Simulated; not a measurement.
Relaxed free-standing sheet of LaTeI:

```xyz
3
Lattice="4.4133 0.0000 0.0000 -2.2066 3.8220 0.0000 0.0000 0.0000 32.0000" Properties=species:S:1:pos:R:3 pbc="T T F"
La    0.0000    0.0000   16.1402
Te    0.0000    2.5480   17.9222
I     0.0000    2.5480   13.9376
```

The calculation used an electronic-structure code, DFT PBE+D3(BJ), scalar-relativistic, plane waves, PAW. Plane waves to 420 eV, a k mesh through Γ of 9×9×1 on the computed 3-atom cell and Gaussian smearing (0.02 eV); no spin polarisation. The sheet is isolated along c (Coulomb cut-off).

| Quantity | Value |
| --- | --- |
| Band gap on the sampled k points | 1.95 eV |
| Least direct gap | 1.95 eV (nearly direct) |
| Ionisation potential from the Kohn-Sham band edge | 6.48 eV (top face), 5.79 eV (bottom face) |
| Electron affinity from the Kohn-Sham band edge | 4.53 eV (top face), 3.84 eV (bottom face) |
| Bader charges (e) | La1 1.59, Te2 -0.94, I3 -0.65 |

Path Γ–M–K–Γ, 16 steps a segment, one row in 2; levels in eV from the Fermi level, bands counted among those of the PAW valence electrons:

```csv
k (1/Å),point,band 20,band 21,band 22,band 23,band 24,band 25
0.000,Γ,-1.40,-1.06,-1.06,1.37,1.75,1.81
0.103,,-1.43,-1.08,-1.06,1.39,1.74,1.81
0.205,,-1.53,-1.11,-1.07,1.38,1.75,1.79
0.308,,-1.68,-1.12,-1.07,1.28,1.77,1.78
0.411,,-1.84,-1.11,-1.06,1.12,1.75,1.78
0.514,,-1.97,-1.12,-1.05,1.01,1.74,1.77
0.617,,-2.05,-1.14,-1.04,0.99,1.73,1.76
0.719,,-2.09,-1.16,-1.03,1.03,1.73,1.76
0.822,M,-2.11,-1.18,-1.03,1.06,1.73,1.75
0.881,,-2.09,-1.19,-1.03,1.06,1.73,1.76
0.941,,-2.05,-1.22,-1.03,1.06,1.72,1.76
1.000,,-2.02,-1.26,-1.04,1.07,1.71,1.77
1.059,,-2.00,-1.31,-1.04,1.08,1.69,1.78
1.119,,-2.00,-1.35,-1.04,1.11,1.67,1.79
1.178,,-2.02,-1.38,-1.05,1.14,1.64,1.79
1.237,,-2.02,-1.40,-1.06,1.17,1.61,1.80
1.296,K,-2.03,-1.40,-1.06,1.19,1.60,1.80
1.415,,-2.02,-1.38,-1.04,1.12,1.64,1.80
1.534,,-2.03,-1.31,-1.00,1.01,1.70,1.80
1.653,,-2.01,-1.24,-0.97,0.98,1.72,1.80
1.771,,-1.92,-1.20,-0.97,1.06,1.73,1.80
1.890,,-1.76,-1.17,-1.01,1.22,1.75,1.79
2.008,,-1.57,-1.14,-1.04,1.36,1.76,1.78
2.127,,-1.44,-1.09,-1.06,1.39,1.74,1.80
2.246,Γ,-1.40,-1.06,-1.06,1.37,1.75,1.81
```

Spin-orbit coupling is left out, which matters for the bands of heavy elements. Empty f levels come out too low without a Hubbard U and can form the conduction band's edge or flat bands above it. The sheet is a generated trial structure of the 1H type, which may not exist.

Timing: the PBE+D3(BJ) single point behind this (3 atoms in its input) needed 64 s of wall time on 2 threads of Arm Neoverse V1, with a peak memory of 0.88 GiB. The command was `dft run input.yaml --threads 2 --pin off --max-ram 5632MiB --backend cpu --events-out ev --progress --plain --runs-dir out`. The host was shared, and the program was a development build.
